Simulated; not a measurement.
Trial structure of InReSe4, not yet relaxed:

```
In Re Se
1.0
     0.00000    4.23139    4.23139
     4.23139    0.00000    4.23139
     4.23139    4.23139    0.00000
In Re Se
1 1 4
Direct
  0.75000 0.75000 0.75000
  0.00000 0.00000 0.00000
  0.37470 0.37470 0.87589
  0.87589 0.37470 0.37470
  0.37470 0.37470 0.37470
  0.37470 0.87589 0.37470
```

Level of theory: DFT PBE, scalar-relativistic, plane waves, PAW. Settings: cutoff 420 eV, Γ-centred mesh 4×4×4 on the computed 6-atom cell, Gaussian smearing of 0.10 eV; collinear spin from starting moments 0.0 1.0 0.0 0.0 0.0 0.0 μB.

Energies over the elements count from the elements' standard structures at the same level, with no fitted energy shifts.

Task: Estimate its pressure, forces and energy as it stands.

Result: The pressure is -2.7 GPa (it wants to contract), the largest force is 0.14 eV/Å, and the energy is +1.26 eV/atom against the elements. The shortest distance is 2.98 Å.

Task: How much does it gain on relaxing, and where does it end?

Result: Relaxing gains under 0.1 eV/atom (the start's value is from the coarse mesh, so the gain is rough) in 7 ionic steps and ends at +1.20 eV/atom on the finer mesh. The symmetry stays F-43m (No. 216). The volume per atom shrinks by 8.4 %, from 25.3 to 23.1 Å³. The shortest distance goes from 2.98 Å (Se–Se) to 2.87 Å (Se–Se). Conventional cell: a = 8.218 Å. Around In lie 12 Se at 3.41 Å and 4 Re at 3.56 Å; Re is surrounded by 12 Se at 3.40 Å and 4 In at 3.56 Å; around Se lie 6 Se at 2.87–2.94 Å, 3 Re at 3.40 Å and 3 In at 3.41 Å.

The last run used collinear spin, an 8×8×8 mesh for its 6-atom cell and Gaussian smearing of 0.10 eV. These runs have no spin–orbit coupling, which can matter for Re. The reference form of Se is held partly by dispersion forces, which this level lacks. Another magnetic order may lie lower. The relaxation can't lower the symmetry of the start. Symmetry constrained the relaxation, so the result can be a saddle point. Another cell of InReSe4 relaxed alike but without spin, in P6/mmm, lies 0.42 eV/atom lower, so this cell isn't the stable form at this level.

Wall time of the runs with 6 atoms in the input, where recorded: PBE single point, 24 s; PBE cell relaxation (3 runs), 2.1 to 5.7 min each. They ran on one thread of Arm Neoverse V1. Launch command: `dft run input.yaml --threads 1 --pin off --max-ram 2560MiB --backend cpu --events-out ev --progress --plain --runs-dir out`. This isn't a like-for-like benchmark. The hosts were shared, and the program was a development build.
